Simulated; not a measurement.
Input

```yaml
crystal:
  lattice:
    - [4.478220074, 0.0, 0.0]
    - [-2.239110037, 3.8782523478, 0.0]
    - [0.0, 0.0, 2.5229622136]
  atoms:
    - { symbol: P, position: [1.0, 0.0, 0.0] }
    - { symbol: P, position: [0.3333333333, 0.6666666667, 0.5] }
    - { symbol: P, position: [0.6666666667, 0.3333333333, 0.5] }
hamiltonian:
  xc: rpbe
  pseudopotentials:
    kind: paw
    paw:
      P: "pseudopotentials/P.paw"
basis:
  ecutwfc: 420
  fft_grid_basis: typed
kpoints:
  mp_grid: { grid: [11, 11, 16], shift: [0, 0, 0] }
magnetization:
  spin_polarized: false
scf:
  occupations: { method: fermi_dirac, width: 0.1 }
```

Terminal output

```
Engine: dft, x86_64-unknown-linux-gnu
Pseudopotentials: kind: paw
Pseudopotential: P, paw, valence charge 5, recommended cutoff 420 eV (normal) 
Functional definition: RPBE
  parameter kappa = 0.804
  parameter beta = 0.06672455060314922
  exchange = rpbe_x(kappa = kappa, mu = beta*pi^2/3)
  correlation = pbe_c(beta = beta)
Crystal: 3 atoms, lattice volume = 43.818 Å³
Basis set: ecut = 420 eV, 879 PW (Γ)
Bands: 12, of which v1, the nominal top of the filled ones, is band 8 counted from 1 (7 counted from 0)
Symmetry: 24 space group operations
Space group: P6/mmm (ITA 191), of the structure as read, at distance tolerance 3.5e-5 Å
k-points: 144 of 1936
Non-local potential: P, projectors of the file, l = 0: 2, l = 1: 2, l = 2: 2
PAW form: soft (Blöchl's): semilocal exchange-correlation on the pseudo side does not see the compensation charge
PAW frozen core: P, regenerated for the run's functional, and the local potential with it (the file was generated under x = pbe(κ = 0.804, μ = 0.2195149727645171), c = pbe(β = 0.06672455060314922))
PAW one-centre angular grid: P, 110 points (default); XC on 64 Gauss nodes
Initial density: superposition of atomic densities (neutral atoms: chi_scale 0, normalization atom), corrected by the library's trained network
Initial wavefunctions: pseudopotential atomic-orbital guess
Functional: x = rpbe, c = pbe(β = 0.06672455060314922)
SCF iter   1: F=—  HF=-2274.535311 eV  |F-HF|=—  |Δ(HF+E_count)|=         —  Δρ=4.11e-3  dr2=5.70e-3  ethr=1.77e-3  ⟨swp⟩=6.2  Hψ=26428  notcnv=0  defer=47
automatic band count: the SCF goes on with 16 bands, as 12 were too few: the levels above may hold too much charge
SCF iter   2: F=—  HF=-2274.534444 eV  |F-HF|=—  |Δ(HF+E_count)|=   8.66e-4  Δρ=2.47e-3  dr2=2.19e-3  ethr=3.80e-5  ⟨swp⟩=1.6  Hψ=3727  notcnv=0  defer=59
SCF iter   3: F=—  HF=-2274.534166 eV  |F-HF|=—  |Δ(HF+E_count)|=   2.78e-4  Δρ=2.16e-4  dr2=3.90e-5  ethr=1.46e-5  ⟨swp⟩=2.1  Hψ=3165  notcnv=0  defer=59
SCF iter   4: F=—  HF=-2274.534153 eV  |F-HF|=—  |Δ(HF+E_count)|=   1.29e-5  Δρ=4.98e-5  dr2=1.03e-6  ethr=2.60e-7  ⟨swp⟩=2.3  Hψ=2960  notcnv=0  defer=59
iter 5 did not close the SCF: its close was put off for the readings that it lacked (scf_convergence_deferred on its scf_iter line)
SCF iter   5: F=-2274.534153 eV  HF=-2274.534153 eV  |F-HF|=5.58e-8  |Δ(HF+E_count)|=   1.68e-7  Δρ=1.14e-5  dr2=8.19e-8  ethr=6.89e-9  ⟨swp⟩=1.9  Hψ=2834  notcnv=0  defer=59
SCF iter   6: F=-2274.534153 eV  HF=-2274.534153 eV  |F-HF|=1.05e-10  |Δ(HF+E_count)|=   1.58e-8  Δρ=1.03e-6  dr2=2.54e-10  ethr=5.46e-10  ⟨swp⟩=1.0  Hψ=5553  notcnv=0
SCF 1 converged in 6 iterations: F = -2274.534153 eV  dr2 = 2.54e-10
SCF converged after 6 iterations
Free energy (F): -2274.534153 eV
Harris-Foulkes:  -2274.534153 eV  (|F-HF|=1.05e-10)
Internal energy: -2274.479444 eV  (E = F + TS)
E sigma→0 (E₀):  -2274.506798 eV
Entropy (-TS):   -0.054709 eV (-18.236 meV/atom)
Fermi energy:    11.082085 eV
--- Per-component energies (eV) ---
  E_band       = 69.929344
  E_kinetic    = 207.858533
  E_local      = -52.874583  (includes V_loc(G=0)·N_el)
  E_nonlocal   = 98.202989
  E_hartree    = 9.623618
  E_xc         = -183.675843
  E_vxc        = -181.497484  (∫ρ·V_xc dr)
  E_paw        = -1716.780928  (= ΣΔE_a)
  E_vpaw       = -21.007359  (= ΣTr[D̂ρ^β])
  E_aug_tail   = 0.000010  (compensation charges beyond the density's cutoff)
  E_ewald      = -636.741592
  E_core_change = -0.091650  (= ΣΔE_core)
  E_smearing   = -0.054709  (= −TS)
  E_closure    = 0.000000  (closes the sum)
  Σ components = -2274.534153   (vs F -2274.534153, Δ=0.00e0)
```

The run behind this (3 atoms in its input) needed 1.6 s on 2 threads (processor not recorded). The program was a development build.
